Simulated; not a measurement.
input.yaml

```yaml
crystal:
  lattice:
    - [3.0221151968, 0.0, 0.0]
    - [0.0, 3.0221151968, 0.0]
    - [0.0, 0.0, 3.0221151968]
  atoms:
    - { symbol: Sc, position: [0.0, 0.0, 0.0] }
hamiltonian:
  xc: rpbe
  pseudopotentials:
    kind: paw
    paw:
      Sc: "pseudopotentials/Sc.paw"
basis:
  ecutwfc: 420
  fft_grid_basis: typed
kpoints:
  mp_grid: { grid: [12, 12, 12], shift: [0, 0, 0] }
magnetization:
  spin_polarized: false
scf:
  occupations: { method: fermi_dirac, width: 0.1 }
  lower_state_search: "off"
output:
  stress: true
  write_density: true
  write_potential: true
  elf: true
  volumetric_format: npy
```

Terminal output

```
Engine: dft, aarch64-unknown-linux-gnu
Pseudopotentials: kind: paw
Pseudopotential: Sc, paw, valence charge 11, recommended cutoff 420 eV (normal) 
Functional definition: RPBE
  parameter kappa = 0.804
  parameter beta = 0.06672455060314922
  exchange = rpbe_x(kappa = kappa, mu = beta*pi^2/3)
  correlation = pbe_c(beta = beta)
Crystal: 1 atoms, lattice volume = 27.602 Å³
Basis set: ecut = 420 eV, 515 PW (Γ)
Bands: 10, of which v1, the nominal top of the filled ones, is band 6 counted from 1 (5 counted from 0)
Symmetry: 48 space group operations
Space group: Pm-3m (ITA 221), of the structure as read, at distance tolerance 3.0e-5 Å
k-points: 84 of 1728
Non-local potential: Sc, projectors of the file, l = 0: 3, l = 1: 2, l = 2: 3, l = 3: 1
PAW form: soft (Blöchl's): semilocal exchange-correlation on the pseudo side does not see the compensation charge
PAW frozen core: Sc, regenerated for the run's functional, and the local potential with it (the file was generated under x = pbe(κ = 0.804, μ = 0.2195149727645171), c = pbe(β = 0.06672455060314922))
PAW one-centre angular grid: Sc, 590 points (default); XC on 64 Gauss nodes
Initial density: superposition of atomic densities (neutral atoms: chi_scale 0, normalization atom), corrected by the library's trained network
Initial wavefunctions: pseudopotential atomic-orbital guess
Functional: x = rpbe, c = pbe(β = 0.06672455060314922)
SCF iter   1: F=—  HF=-2139.433915 eV  |F-HF|=—  |Δ(HF+E_count)|=         —  Δρ=5.99e-3  dr2=8.75e-3  ethr=1.77e-3  ⟨swp⟩=4.2  Hψ=4524  notcnv=0
SCF iter   2: F=—  HF=-2139.432437 eV  |F-HF|=—  |Δ(HF+E_count)|=   1.48e-3  Δρ=3.05e-3  dr2=1.98e-3  ethr=7.95e-5  ⟨swp⟩=1.5  Hψ=1563  notcnv=0
SCF iter   3: F=—  HF=-2139.432346 eV  |F-HF|=—  |Δ(HF+E_count)|=   9.13e-5  Δρ=5.31e-4  dr2=5.31e-5  ethr=1.80e-5  ⟨swp⟩=2.0  Hψ=984  notcnv=0
SCF iter   4: F=—  HF=-2139.432369 eV  |F-HF|=—  |Δ(HF+E_count)|=   2.37e-5  Δρ=7.02e-5  dr2=1.38e-6  ethr=4.83e-7  ⟨swp⟩=2.0  Hψ=1013  notcnv=0
iter 5 did not close the SCF: its close was put off for the readings that it lacked (scf_convergence_deferred on its scf_iter line)
SCF iter   5: F=-2139.432370 eV  HF=-2139.432370 eV  |F-HF|=5.91e-8  |Δ(HF+E_count)|=   5.55e-7  Δρ=1.74e-5  dr2=8.42e-8  ethr=1.26e-8  ⟨swp⟩=2.2  Hψ=1315  notcnv=0
SCF iter   6: F=-2139.432370 eV  HF=-2139.432370 eV  |F-HF|=1.13e-9  |Δ(HF+E_count)|=   1.88e-8  Δρ=2.33e-6  dr2=1.66e-9  ethr=7.66e-10  ⟨swp⟩=4.2  Hψ=4140  notcnv=0
SCF 1 converged in 6 iterations: F = -2139.432370 eV  dr2 = 1.66e-9
SCF converged after 6 iterations
Free energy (F): -2139.432370 eV
Harris-Foulkes:  -2139.432370 eV  (|F-HF|=1.13e-9)
Internal energy: -2139.340777 eV  (E = F + TS)
E sigma→0 (E₀):  -2139.386574 eV
Entropy (-TS):   -0.091593 eV (-91.593 meV/atom)
Fermi energy:    8.257517 eV
--- Per-component energies (eV) ---
  E_band       = -183.584365
  E_kinetic    = 260.136056
  E_local      = -919.829807  (includes V_loc(G=0)·N_el)
  E_nonlocal   = 83.771652
  E_hartree    = 318.414881
  E_xc         = -103.824222
  E_vxc        = -128.038756  (∫ρ·V_xc dr)
  E_paw        = -960.055697  (= ΣΔE_a)
  E_vpaw       = -116.451896  (= ΣTr[D̂ρ^β])
  E_aug_tail   = 0.000009  (compensation charges beyond the density's cutoff)
  E_ewald      = -817.901551
  E_core_change = -0.052098  (= ΣΔE_core)
  E_smearing   = -0.091593  (= −TS)
  E_closure    = -0.000000  (closes the sum)
  Σ components = -2139.432370   (vs F -2139.432370, Δ=0.00e0)
--- Stress (GPa, compression-positive) ---
       -0.032295      -0.000000       0.000000
        0.000000      -0.032295       0.000000
        0.000000      -0.000000      -0.032295
  P = ⅓ Tr σ = -0.0323 GPa (-0.323 kbar)
--- Band table (eV; the first three rows and the last of 84) ---
  k-point 0: bands = ["-41.6890", "-20.0330", "-20.0330", "-20.0330", "3.3517", "7.8337", "7.8337", "11.7856", "11.7856", "11.7856"]
  k-point 1: bands = ["-41.6857", "-20.0625", "-20.0305", "-20.0305", "3.4853", "7.8680", "7.9093", "11.6692", "11.6692", "11.7940"]
  k-point 2: bands = ["-41.6767", "-20.1425", "-20.0237", "-20.0237", "3.8729", "7.9640", "8.1034", "11.3727", "11.3727", "11.8170"]
  k-point 83: bands = ["-41.5455", "-20.3488", "-20.3488", "-20.3488", "7.8800", "7.8800", "7.8800", "12.6683", "12.6683", "15.4066"]
```

The RPBE equation of state behind this took 0.86 s of wall time on 2 threads (processor not recorded). The program was a development build.
